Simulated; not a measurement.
B started on a N site next to N started in the widest void in zincblende BN, 65 atoms, charge +2

All numbers come from an electronic-structure code (PAW, plane waves, no spin–orbit coupling) at the single k point (¼, ¼, ¼) without its symmetry partners. The atoms were relaxed with PBEsol in a fixed cell; other functionals are single points on those atoms unless said otherwise. The valence top and gap of the host come from its small cell on a dense mesh, with the band extrema sought between the mesh points, lined up by the mean potential, PBEsol gap 4.30 eV, r²SCAN gap 5.01 eV. The charge correction uses an assumed dielectric constant of 7.1.

Relaxed structure:

```cif
data_structure
_symmetry_space_group_name_H-M 'P 1'
_symmetry_Int_Tables_number 1
_cell_length_a 7.2116
_cell_length_b 7.2116
_cell_length_c 7.2116
_cell_angle_alpha 90.000
_cell_angle_beta 90.000
_cell_angle_gamma 90.000
_cell_volume 375.05
loop_
_atom_site_label
_atom_site_type_symbol
_atom_site_fract_x
_atom_site_fract_y
_atom_site_fract_z
_atom_site_occupancy
B1 B 0.00034 0.00004 0.99230 1
B2 B 0.00157 0.00129 0.48960 1
B3 B 0.00091 0.49403 0.99701 1
B4 B 0.00020 0.49877 0.49111 1
B5 B 0.49427 0.00061 0.99698 1
B6 B 0.49904 0.99982 0.49109 1
B7 B 0.49867 0.49825 0.99269 1
B8 B 0.49396 0.49356 0.48994 1
B9 B 0.69715 0.69688 0.79535 1
B10 B 0.24885 0.24854 0.99321 1
B11 B 0.24867 0.24841 0.49159 1
B12 B 0.24563 0.74907 0.99441 1
B13 B 0.24684 0.74821 0.48979 1
B14 B 0.74931 0.24534 0.99436 1
B15 B 0.74842 0.24643 0.48973 1
B16 B 0.75037 0.75009 0.02114 1
B17 B 0.75409 0.75371 0.48383 1
B18 B 0.24881 0.99927 0.24250 1
B19 B 0.24693 0.00112 0.74261 1
B20 B 0.24872 0.49758 0.24238 1
B21 B 0.24555 0.49650 0.74193 1
B22 B 0.74853 0.00130 0.24466 1
B23 B 0.75401 0.00720 0.73739 1
B24 B 0.74921 0.49658 0.24585 1
B25 B 0.74946 0.47077 0.74070 1
B26 B 0.99953 0.24852 0.24250 1
B27 B 0.00141 0.24661 0.74263 1
B28 B 0.00163 0.74827 0.24470 1
B29 B 0.00759 0.75370 0.73740 1
B30 B 0.49786 0.24839 0.24237 1
B31 B 0.49681 0.24517 0.74195 1
B32 B 0.49690 0.74894 0.24583 1
B33 B 0.47110 0.74905 0.74075 1
N1 N 0.12444 0.12414 0.11759 1
N2 N 0.12501 0.12475 0.61738 1
N3 N 0.12288 0.62376 0.11789 1
N4 N 0.12465 0.62387 0.61645 1
N5 N 0.62401 0.12259 0.11785 1
N6 N 0.62409 0.12427 0.61640 1
N7 N 0.62320 0.62288 0.12394 1
N8 N 0.37453 0.37417 0.11743 1
N9 N 0.37377 0.37348 0.61887 1
N10 N 0.37393 0.87268 0.11803 1
N11 N 0.37043 0.87574 0.61578 1
N12 N 0.87293 0.37363 0.11805 1
N13 N 0.87605 0.37007 0.61582 1
N14 N 0.87627 0.87595 0.12173 1
N15 N 0.87740 0.87709 0.61448 1
N16 N 0.37423 0.12405 0.36749 1
N17 N 0.37399 0.12252 0.86801 1
N18 N 0.37392 0.62366 0.36900 1
N19 N 0.36827 0.62284 0.86875 1
N20 N 0.87457 0.12475 0.36689 1
N21 N 0.87554 0.12431 0.86785 1
N22 N 0.87552 0.62382 0.36741 1
N23 N 0.87884 0.62797 0.86347 1
N24 N 0.12436 0.37397 0.36749 1
N25 N 0.12283 0.37371 0.86804 1
N26 N 0.12508 0.87434 0.36692 1
N27 N 0.12459 0.87526 0.86786 1
N28 N 0.62391 0.37357 0.36900 1
N29 N 0.62320 0.36795 0.86875 1
N30 N 0.62409 0.87521 0.36736 1
N31 N 0.62838 0.87853 0.86348 1
N32 N 0.62831 0.62786 0.61327 1
```

Chemical potentials μ are those of reference phases of the elements at zero temperature by the same functional (the usual solids, diamond for C, grey Sn, and the molecules H2, N2, O2, F2, Cl2, Br2 and S8).

| functional | E(defect) − E(host) − Σ nμ + q·E_VBM (eV) | monopole (eV) | alignment (eV) | formation energy at E_F = VBM (eV) | moment (μB) | wall time, shared host |
| --- | --- | --- | --- | --- | --- | --- |
| PBEsol | 5.32 | 1.60 | -0.10 | 6.82 | 1.0 | 98 s on 7 threads of Neoverse-V2 (relaxation) |
| r²SCAN | 5.40 | 1.60 | -0.10 | 6.90 | 1.0 | 29 s on 7 threads of Neoverse-V2 |

(1) How does the monopole term follow by hand for this cubic cell?

r²SCAN one-electron levels near the gap (the ten most localised at most), from the host's valence top, not corrected for the charge's images:

```
level (eV)  spin  filling  atoms sharing it  element of the atom with most weight
     -0.25    up     1.00              47.4                                spread
     -0.23  down     1.00              47.6                                spread
     -0.20    up     1.00              47.5                                spread
     -0.19  down     1.00              47.6                                spread
      2.57    up     1.00               5.5                                     B
      4.65  down     0.00               8.2                                     B
```

All elements are taken at their own reference at once; growth conditions shift these energies, within the limits that competing phases set.

One k point and a cell of this size can leave errors of several tenths of an eV in such numbers.

## Answers

(1) q²·α·e²/(4πε₀)/(2εL) with the Madelung constant α = 2.837 and e²/4πε₀ = 14.40 eV·Å: 4 × 2.837 × 14.40 / (2 × 7.1 × 7.212) = 1.60 eV.
